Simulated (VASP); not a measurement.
# TiSe (Pm-3m) in VASP: further runs

One crystal, TiSe, is run at these levels: PBE; tasks: single point.

Everything below comes from runs of VASP 6.6.1. Logs are shortened: lines on timing, memory, paths and dates and some standing lists are left out, and cuts for length are marked.

### 1 Starting point

It takes space group Pm-3m (No. 221, cubic). The conventional cell has a = 3.403 Å, b = 3.403 Å, c = 3.403 Å, α = 90.00°, β = 90.00°, γ = 90.00°. Ti (site symmetry m-3m) is surrounded by 8 Se at 2.95 Å. Around Se (site symmetry m-3m) lie 8 Ti at 2.95 Å.

The cell comes from a database or a generator and needn't be the stable form of this composition.

### 2 Single point, PBE, collinear spin, ferromagnetic start

Contents of INCAR:

```
ALGO = Normal ; EDIFF = 1E-6
ENCUT = 520 ; GGA = PE
ISIF = 2 ; ISMEAR = 0
ISPIN = 2 ; LASPH = True
LCHARG = False ; LMAXMIX = 4
LORBIT = 11 ; LREAL = False
LWAVE = False ; MAGMOM = 1 0
NBANDS = 20 ; NELM = 80
PREC = Accurate ; SIGMA = 0.05
```

Contents of KPOINTS:

```
k-points
0
Gamma
  6 6 6
```

Contents of POSCAR:

```
TiSe
1.0
    3.4034008100      0.0000000000      0.0000000000
    0.0000000000      3.4034008100      0.0000000000
    0.0000000000      0.0000000000      3.4034008100
Ti Se
1 1
Direct
    0.0000000000      0.0000000000      0.0000000000
    0.5000000000      0.5000000000      0.5000000000
```

Potentials or basis: VASP PAW PBE potentials, release 64 (Ti_sv, Se).

The run is started by

```
> cat potpaw_PBE.64/Ti_sv/POTCAR potpaw_PBE.64/Se/POTCAR > POTCAR
> mpirun -np 1 vasp_std > vasp.out
```

OUTCAR:

```text
EDIFF = 1E-6
   ENCUT = 520
   GGA = PE
   ISIF = 2
   ISMEAR = 0
   ISPIN = 2
   LASPH = True
   LORBIT = 11
   LREAL = False
   NELM = 80
   PREC = Accurate

 ion  position               nearest neighbor table
   1  0.000  0.000  0.000-
   2  0.500  0.500  0.500-

  LATTYP: Found a simple cubic cell.
 ALAT       =     3.4034008100

  Lattice vectors:

 A1 = (   3.4034008100,   0.0000000000,   0.0000000000)
 A2 = (   0.0000000000,   3.4034008100,   0.0000000000)
 A3 = (   0.0000000000,   0.0000000000,   3.4034008100)

Analysis of symmetry for initial positions (statically):
=====================================================================
 Subroutine PRICEL returns:
 Original cell was already a primitive cell.

 Routine SETGRP: Setting up the symmetry group for a
 simple cubic supercell.

 Subroutine GETGRP returns: Found 48 space group operations
 (whereof 48 operations were pure point group operations)
 out of a pool of 48 trial point group operations.

The static configuration has the point symmetry O_h .

Analysis of symmetry for dynamics (positions and initial velocities):
=====================================================================
 Subroutine PRICEL returns:
 Original cell was already a primitive cell.

 Routine SETGRP: Setting up the symmetry group for a
 simple cubic supercell.

 Subroutine GETGRP returns: Found 48 space group operations
 (whereof 48 operations were pure point group operations)
 out of a pool of 48 trial point group operations.

The dynamic configuration has the point symmetry O_h .

Analysis of structural, dynamic, and magnetic symmetry:
=====================================================================
 Subroutine PRICEL returns:
 Original cell was already a primitive cell.

 Routine SETGRP: Setting up the symmetry group for a
 simple cubic supercell.

 Subroutine GETGRP returns: Found 48 space group operations
 (whereof 48 operations were pure point group operations)
 out of a pool of 48 trial point group operations.

The overall configuration has the point symmetry O_h .

 Subroutine INISYM returns: Found 48 space group operations
 (whereof 48 operations are pure point group operations),
 and found     1 'primitive' translations

----------------------------------------------------------------------------------------

                                     Primitive cell

  volume of cell :      39.4221

  direct lattice vectors                    reciprocal lattice vectors
     3.403400810  0.000000000  0.000000000     0.293823753  0.000000000  0.000000000
     0.000000000  3.403400810  0.000000000     0.000000000  0.293823753  0.000000000
     0.000000000  0.000000000  3.403400810     0.000000000  0.000000000  0.293823753

  length of vectors
     3.403400810  3.403400810  3.403400810     0.293823753  0.293823753  0.293823753

  position of ions in fractional coordinates (direct lattice)
     0.000000000  0.000000000  0.000000000
     0.500000000  0.500000000  0.500000000

  ion indices of the primitive-cell ions
   primitive index   ion index
                 1           1
                 2           2

----------------------------------------------------------------------------------------

 KPOINTS: k-points

Automatic generation of k-mesh.
 Grid dimensions read from file:
 generate k-points for:    6    6    6

 Generating k-lattice:

  Cartesian coordinates                     Fractional coordinates (reciprocal lattice)
     0.048970626  0.000000000  0.000000000     0.166666667  0.000000000  0.000000000
     0.000000000  0.048970626  0.000000000     0.000000000  0.166666667  0.000000000
     0.000000000  0.000000000  0.048970626     0.000000000  0.000000000  0.166666667

  Length of vectors
     0.048970626  0.048970626  0.048970626

  Shift w.r.t. Gamma in fractional coordinates (k-lattice)
     0.000000000  0.000000000  0.000000000

 Subroutine IBZKPT returns following result:
 ===========================================

 Found     20 irreducible k-points:

 Following reciprocal coordinates:
            Coordinates               Weight
  0.000000  0.000000  0.000000      1.000000
  0.166667  0.000000  0.000000      6.000000
  0.333333  0.000000  0.000000      6.000000
  0.500000  0.000000  0.000000      3.000000
  0.166667  0.166667  0.000000     12.000000
  0.333333  0.166667  0.000000     24.000000
[... 12 lines left out ...]
  0.500000  0.500000  0.333333      6.000000
  0.500000  0.500000  0.500000      1.000000
   k-points           NKPTS =     20   k-points in BZ     NKDIM =     20   number of bands    NBANDS=     20
   number of dos      NEDOS =    301   number of ions     NIONS =      2
   total plane-waves  NPLWV =  21952
   dimension x,y,z NGX =    28 NGY =   28 NGZ =   28
   dimension x,y,z NGXF=    56 NGYF=   56 NGZF=   56
   ions per type =               1   1
   NGX,Y,Z   is equivalent  to a cutoff of  13.68, 13.68, 13.68 a.u.
   NGXF,Y,Z  is equivalent  to a cutoff of  27.35, 27.35, 27.35 a.u.
 SYSTEM =  unknown system
   PREC   = accura    normal or accurate (medium, high low for compatibility)
   ISTART =      0    job   : 0-new  1-cont  2-samecut
   ICHARG =      2    charge: 1-file 2-atom 10-const
   ISPIN  =      2    spin polarized calculation?
   LNONCOLLINEAR =      F non collinear calculations
   LSORBIT =      F    spin-orbit coupling
   LASPH  =      T    aspherical Exc in radial PAW
   ENCUT  =  520.0 eV  38.22 Ry    6.18 a.u.   6.33  6.33  6.33*2*pi/ulx,y,z
   NELM   =     80;   NELMIN=  2; NELMDL= -5     # of ELM steps
   EDIFF  = 0.1E-05   stopping-criterion for ELM
   LREAL  =      F    real-space projection
   EDIFFG = 0.1E-04   stopping-criterion for IOM
   NSW    =      0    number of steps for IOM
   IBRION =     -1    ionic relax: 0-MD 1-quasi-New 2-CG
   NFREE  =      0    steps in history (QN), initial steepest desc. (CG)
   ISIF   =      2    stress and relaxation
   ISYM   =      2    0-nonsym 1-usesym 2-fastsym
   POTIM  = 0.5000    time-step for ionic-motion
   TEBEG  =    0.0;   TEEND  =   0.0 temperature during run
   PSTRESS=    0.0 pullay stress
   NELECT =      18.0000    total number of electrons
   NUPDOWN=      -1.0000    fix difference up-down
   EMIN   =  10.00;   EMAX   =-10.00  energy-range for DOS
   EFERMI =   0.00;   METHOD = LEGACY
   ISMEAR =     0;   SIGMA  =   0.05  broadening in eV -4-tet -1-fermi 0-gaus
   EFERMI_NEDOS =   21; number of points for ismear=-14 and -15
   IALGO  =     38    algorithm
   IMIX   =      4    mixing-type and parameters
     AMIX     =   0.40;   BMIX     =  1.00
     AMIX_MAG =   1.60;   BMIX_MAG =  1.00
  volume/ion in A,a.u.               =      19.71       133.02
  Fermi-wavevector in a.u.,A,eV,Ry     =   1.260625  2.382236 21.622042  1.589175
  Thomas-Fermi vector in A             =   2.394125
   LORBIT       =     11    0 simple, 1 ext, 2 COOP (PROOUT), +10 PAW based schemes
   GGA     = PE    functional components
   LHFCALC =     F    Hartree Fock is set to
   AEXX    =    0.0000 exact exchange contribution
   IVDW    =     0    specifies the selected vdW correction
   LEPSILON=     F    determine dielectric tensor
   LRPA    =     F    only Hartree local field effects (RPA)
 spin polarized calculation
 Gauss-broadening in eV      SIGMA  =   0.05
  energy-cutoff  :      520.00
  volume of cell :       39.42
 maximum number of plane-waves:      1080
 NGX is ok and might be reduce to    28
   NGX = 13   NGY = 13   NGZ = 13

 number of electron      18.0000009 magnetization       0.0007236

 Free energy of the ion-electron system (eV)
  ---------------------------------------------------
  ext. energy  EPLUGINS =         0.00000000
  ---------------------------------------------------
  free energy    TOTEN  =       -12.68343180 eV

  energy without entropy =      -12.68011493  energy(sigma->0) =      -12.68177337

 E-fermi :   7.3478     XC(G=0): -10.7542

 val. band max:        7.3339249756   @ k =   0.5000   0.3333   0.3333
 cond. band min:       7.3685899667   @ k =   0.1667   0.1667   0.0000
 fundamental gap:      0.0346649911
 Fermi energy:         7.3477660979

 spin component 1

 k-point     1 :       0.0000    0.0000    0.0000
  band No.  band energies     occupation
      1     -50.5599      1.00000
      2     -26.7720      1.00000
      3     -26.7720      1.00000
      4     -26.7720      1.00000
      5      -7.6380      1.00000
      6       5.4724      1.00000
[... 12 lines left out ...]
     19      21.1983      0.00000
     20      22.5954      0.00000
[... 415 lines left out ...]
 k-point    20 :       0.5000    0.5000    0.5000
  band No.  band energies     occupation
      1     -50.5435      1.00000
      2     -26.8295      1.00000
      3     -26.8295      1.00000
      4     -26.8295      1.00000
      5      -5.1609      1.00000
      6       1.9184      1.00000
[... 12 lines left out ...]
     19      25.5911      0.00000
     20      25.5911      0.00000
 Fermi energy:         7.3477660979

 spin component 2

 k-point     1 :       0.0000    0.0000    0.0000
  band No.  band energies     occupation
      1     -50.5593      1.00000
      2     -26.7714      1.00000
      3     -26.7714      1.00000
      4     -26.7714      1.00000
      5      -7.6380      1.00000
      6       5.4724      1.00000
[... 12 lines left out ...]
     19      21.1987      0.00000
     20      22.5956      0.00000
[... 415 lines left out ...]
 k-point    20 :       0.5000    0.5000    0.5000
  band No.  band energies     occupation
      1     -50.5429      1.00000
      2     -26.8289      1.00000
      3     -26.8289      1.00000
      4     -26.8289      1.00000
      5      -5.1609      1.00000
      6       1.9185      1.00000
[... 12 lines left out ...]
     19      25.5913      0.00000
     20      25.5913      0.00000

------------------------ aborting loop because EDIFF is reached ----------------------------------------

  FORCE on cell =-STRESS in cart. coord.  units (eV):
  Direction    XX          YY          ZZ          XY          YZ          ZX
  --------------------------------------------------------------------------------------
  -------------------------------------------------------------------------------------
  Total       -3.4383722     -3.4383722     -3.4383722     -0.0000000      0.0000000     -0.0000000
  in kB     -139.7411070   -139.7411070   -139.7411070     -0.0000000      0.0000000     -0.0000000
  external PRESSURE =    -139.7411070 kB  Pullay stress =       0.0000000 kB

 VOLUME and BASIS-vectors are now :
 -----------------------------------------------------------------------------
  energy-cutoff  :      520.00
  volume of cell :       39.42
      direct lattice vectors                 reciprocal lattice vectors
     3.403400810  0.000000000  0.000000000     0.293823753  0.000000000  0.000000000
     0.000000000  3.403400810  0.000000000     0.000000000  0.293823753  0.000000000
     0.000000000  0.000000000  3.403400810     0.000000000  0.000000000  0.293823753

 POSITION                                       TOTAL-FORCE (eV/Angst)
 -----------------------------------------------------------------------------------
      0.00000      0.00000      0.00000         0.000000      0.000000      0.000000
      1.70170      1.70170      1.70170         0.000000      0.000000      0.000000
 -----------------------------------------------------------------------------------
    total drift:                               -0.000000      0.000000     -0.000000

  FREE ENERGIE OF THE ION-ELECTRON SYSTEM (eV)
  ---------------------------------------------------
  free  energy   TOTEN  =       -12.6834318009 eV

  energy  without entropy=      -12.6801149326  energy(sigma->0) =      -12.68177337

 total charge

# of ion       s       p       d       tot
------------------------------------------
    1        2.125   6.035   1.873  10.033
    2        1.454   2.313   0.042   3.810
--------------------------------------------------
tot          3.579   8.349   1.915  13.843

 magnetization (x)

# of ion       s       p       d       tot
------------------------------------------
    1        0.000   0.000   0.000   0.000
    2       -0.000  -0.000   0.000  -0.000
--------------------------------------------------
tot          0.000  -0.000   0.000   0.000
```

Wall time 21 s (1 thread of AMD EPYC 9R45 (Zen 5), shared host); peak memory 0.15 GiB.

Results:

| Quantity | Value |
| --- | --- |
| Free energy | -12.6834 eV |
| Pressure | -14.0 GPa |
| Band gap on the k mesh | none (metal or under the smearing width) |
| Net moment | 0.00 μB per cell |
| Valence electrons inside the program's atomic spheres | Ti 10.03; Se 3.81 |

### 3 Single point, PBE, collinear spin, antiferromagnetic start

Contents of INCAR:

```
SYSTEM = TiSe
PREC     = Accurate       ! precision mode
ENCUT    = 520            ! plane-wave cutoff, eV
EDIFF    = 1E-7           ! SCF threshold, eV
ISMEAR   = 0              ! smearing method
SIGMA    = 0.05           ! smearing width, eV
LREAL    = .FALSE.        ! projectors in reciprocal space
LASPH    = .TRUE.         ! aspherical terms in the spheres
NELM     = 80             ! most SCF steps
ALGO     = Normal         ! electronic algorithm
ISIF     = 2              ! what is computed and relaxed
LWAVE    = .FALSE.        ! write WAVECAR
LCHARG   = .FALSE.        ! write CHGCAR
ISPIN    = 2              ! spin polarisation
MAGMOM   = 1 -1 0 0       ! initial moments
LORBIT   = 11             ! projections on sites
LMAXMIX  = 4              ! l up to which the mixer works
GGA      = PE             ! functional
NBANDS   = 30             ! bands
```

Contents of KPOINTS:

```
Automatic mesh
0
G
  5 5 5
  0 0 0
```

Contents of POSCAR:

```
TiSe
1.0
    0.0000000000      3.4034008100      3.4034008100
    3.4034008100      0.0000000000      3.4034008100
    3.4034008100      3.4034008100      0.0000000000
Ti Se
2 2
Direct
    0.0000000000      0.0000000000      0.0000000000
    0.5000000000      0.5000000000      0.5000000000
    0.2500000000      0.2500000000      0.2500000000
    0.7500000000      0.7500000000      0.7500000000
```

Potentials or basis: VASP PAW PBE potentials, release 64 (Ti_sv, Se).

The run is started by

```
> cat potpaw_PBE.64/Ti_sv/POTCAR potpaw_PBE.64/Se/POTCAR > POTCAR
> mpirun -np 1 vasp_std > vasp.out
```

Wall time 42 s (1 thread of AMD EPYC 9R45 (Zen 5), shared host); peak memory 0.22 GiB.

The run converged. Its results:

```yaml
Free_energy: -25.5199 eV
Pressure: -11.7 GPa
Band_gap_on_the_k_mesh: 0.35 eV
Net_moment: 0.00 μB per cell
Site_moments: Ti +1.03, -1.03; Se +0.00 μB
Valence_electrons_inside_the_program's_atomic_spheres: Ti 10.05; Se 3.82
```

Levels at points of the mesh, in eV from the valence-band top:
Spin up:
| k point | band 16 | band 17 | band 18 | band 19 | band 20 | band 21 |
| --- | --- | --- | --- | --- | --- | --- |
| (0.00, 0.00, 0.00) | -1.53 | -1.20 | -1.20 | 1.28 | 1.28 | 1.28 |
Spin down:
| k point | band 16 | band 17 | band 18 | band 19 | band 20 | band 21 |
| --- | --- | --- | --- | --- | --- | --- |
| (0.00, 0.00, 0.00) | -1.53 | -1.20 | -1.20 | 1.28 | 1.28 | 1.28 |

Caveat: an odd mesh through Γ misses points on the zone boundary, where band edges often lie.

### 4 Single point, PBE, collinear spin, ferrimagnetic start

Contents of INCAR:

```
  PREC = Accurate
  ENCUT = 520
  EDIFF = 1E-6
  ISMEAR = 0
  SIGMA = 0.05
  LREAL = False
  LASPH = True
  NELM = 80
  ALGO = Normal
  ISIF = 2
  LWAVE = False
  LCHARG = False
  ISPIN = 2
  MAGMOM = 1 -0.5 0 0
  LORBIT = 11
  LMAXMIX = 4
  GGA = PE
```

Contents of KPOINTS:

```
regular mesh
0
Gamma
  5 5 5
```

POSCAR is that of step 3.

The run is started by

```
> cat potpaw_PBE.64/Ti_sv/POTCAR potpaw_PBE.64/Se/POTCAR > POTCAR
> mpirun -np 1 vasp_std > vasp.out
```

Run time: 35 s. Hardware: 1 thread of AMD EPYC 9R45 (Zen 5), shared host; peak memory 0.21 GiB.

Results (log left out):

```yaml
Free_energy: -25.5199 eV
Pressure: -11.7 GPa
Band_gap_on_the_k_mesh: 0.35 eV
Net_moment: 0.00 μB per cell
Site_moments: Ti +1.03, -1.03; Se -0.00 μB
Valence_electrons_inside_the_program's_atomic_spheres: Ti 10.05; Se 3.82
```

Levels at points of the mesh, in eV from the valence-band top:
Spin up:
| k point | band 16 | band 17 | band 18 | band 19 | band 20 | band 21 |
| --- | --- | --- | --- | --- | --- | --- |
| (0.00, 0.00, 0.00) | -1.53 | -1.20 | -1.20 | 1.28 | 1.28 | 1.28 |
Spin down:
| k point | band 15 | band 16 | band 17 | band 18 | band 19 | band 20 | band 21 | band 22 |
| --- | --- | --- | --- | --- | --- | --- | --- | --- |
| (0.00, 0.00, 0.00) | -1.53 | -1.53 | -1.20 | -1.20 | 1.28 | 1.28 | 1.28 | 1.55 |

Caveat: an odd mesh through Γ misses points on the zone boundary, where band edges often lie.

### 5 Single point, PBE, collinear spin, random start

Contents of INCAR:

```
SYSTEM = TiSe
PREC = Accurate ; ENCUT = 520
EDIFF = 1E-7 ; ISMEAR = 0
SIGMA = 0.05 ; LREAL = .False.
LASPH = .True. ; NELM = 80
ALGO = Fast ; ISIF = 2
LWAVE = .False. ; LCHARG = .False.
ISPIN = 2 ; MAGMOM = -0.75 0
LORBIT = 11 ; LMAXMIX = 4
GGA = PE
```

Contents of KPOINTS:

```
regular mesh
0
Gamma
  6 6 6
  0 0 0
```

Contents of POSCAR:

```
TiSe
1.0
    3.4034008100      0.0000000000      0.0000000000
    0.0000000000      3.4034008100      0.0000000000
    0.0000000000      0.0000000000      3.4034008100
Ti Se
1 1
Direct
    0.0000000000      0.0000000000      0.0000000000
    0.5000000000      0.5000000000      0.5000000000
```

The run is started by

```
> cat potpaw_PBE.64/Ti_sv/POTCAR potpaw_PBE.64/Se/POTCAR > POTCAR
> mpirun -np 1 vasp_std > vasp.out
```

Wall time 68 s (1 thread of AMD EPYC 9R45 (Zen 5), shared host); peak memory 0.15 GiB.

The run converged. Its results:

```
Free energy                                           : -12.6834 eV
Pressure                                              : -14.0 GPa
Band gap on the k mesh                                : none (metal or under the smearing width)
Net moment                                            : 0.00 μB per cell
Valence electrons inside the program's atomic spheres : Ti 10.03; Se 3.81
```

Levels at points of the mesh, in eV from the Fermi level:
Spin up:
```csv
k point,band 7,band 8,band 9,band 10,band 11,band 12
"(0.00, 0.00, 0.00)",-1.88,-1.88,-1.54,-1.54,0.81,0.81
"(0.50, 0.00, 0.00)",-2.42,-2.42,-0.95,0.95,1.29,2.42
"(0.50, 0.50, 0.00)",-5.40,-1.70,-0.57,0.05,0.05,0.32
"(0.50, 0.50, 0.50)",-5.43,-5.43,1.45,1.45,2.07,2.07
```
Spin down:
```csv
k point,band 6,band 7,band 8,band 9,band 10,band 11,band 12,band 13
"(0.00, 0.00, 0.00)",-1.88,-1.88,-1.88,-1.54,-1.54,0.81,0.81,1.17
"(0.50, 0.00, 0.00)",-7.05,-2.42,-2.42,-0.95,0.95,1.28,2.42,2.42
"(0.50, 0.50, 0.00)",-5.40,-5.40,-1.70,-0.57,0.05,0.05,0.32,1.41
"(0.50, 0.50, 0.50)",-5.43,-5.43,-5.43,1.45,1.45,2.07,2.07,2.07
```

### 6 The runs side by side

```csv
spin,k mesh,supercell matrix,gap on the mesh (eV),pressure (GPa),moment (μB)
"collinear, ferromagnetic start",6 × 6 × 6,-,none,-14.0,0.00
"collinear, antiferromagnetic start",5 × 5 × 5,"[0, 1, 1, 1, 0, 1, 1, 1, 0]",0.35,-11.7,0.00
"collinear, ferrimagnetic start",5 × 5 × 5,"[0, 1, 1, 1, 0, 1, 1, 1, 0]",0.35,-11.7,0.00
"collinear, random start",6 × 6 × 6,-,none,-14.0,0.00
```

Alike in all rows: task single point; level PBE; potentials or basis VASP PAW PBE potentials, release 64 (Ti_sv, Se); cell as given; cutoff (eV) 520; smearing gaussian 0.05 eV.

On the cell as given the gap runs from zero (PBE) to 0.35 eV (PBE); the meshes differ, which moves gaps too.

Caveats: an odd mesh through Γ misses points on the zone boundary, where band edges often lie (some runs).

Absolute energies hang on the potentials; compare differences alone.
